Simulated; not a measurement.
## What relativity does to Zr2Au

```
CELL_PARAMETERS angstrom
-1.65368 1.65368 5.84648
1.65368 -1.65368 5.84648
1.65368 1.65368 -5.84648
ATOMIC_POSITIONS crystal
Zr 0.33961 0.33961 0.00000
Zr 0.66039 0.66039 0.00000
Au 0.00000 0.00000 0.00000
```

The cell comes from a relaxation on PAW files under the same functional, begun from a database entry that needn't be the ground state.

All-electron LAPW under PBE, with a Γ-centred 15×15×15 k mesh, Fermi–Dirac smearing of 0.05 eV, no spin polarisation. The basis error target is 0.5 meV/atom. The same cell is solved at each level of relativity (Schrödinger's equation, the scalar-relativistic one), and each level may then relax the cell.

The elements are taken as Au fcc, Zr hcp, each relaxed on PAW files under the same functional and computed by the same method as the compound; zero-point and thermal terms are left out. Formation energies keep the scalar-relativistic cells of compound and elements, so at the other levels neither side is at rest.

Spin–orbit coupling wasn't run.

```tsv
level	P at the cell (GPa)	gap (eV)	ΔE(formation) at the fixed cells (eV/atom)	relaxed V (Å³/atom)
scalar-relativistic	0.01	0.00	?	21.32
non-relativistic	7.95	0.00	-0.021	–
```

Problem. Give the missing entry: row "scalar-relativistic", column "ΔE(formation) at the fixed cells (eV/atom)".

Solution. -0.433.

Problem. How do the Löwdin populations move when relativity is switched off?

Solution. Zr 4d 3.16 → 3.25, Au 6s 1.16 → 1.00, Au 5d 9.56 → 9.68 electrons an atom. The projections hold only the shells that the free atoms fill, so charge of other character is partly counted to these shells and partly left out.

Cost: 3 timed runs behind this (inputs of 3 atoms) needed 3.9 to 5.2 min of wall time each, on one thread of Arm Neoverse V2. Launch command: `dft run input.yaml --threads 1 --pin off --max-ram 3072MiB --backend cpu --events-out ev --progress --plain --runs-dir out`. The hosts were shared with other jobs. The program was a development build.
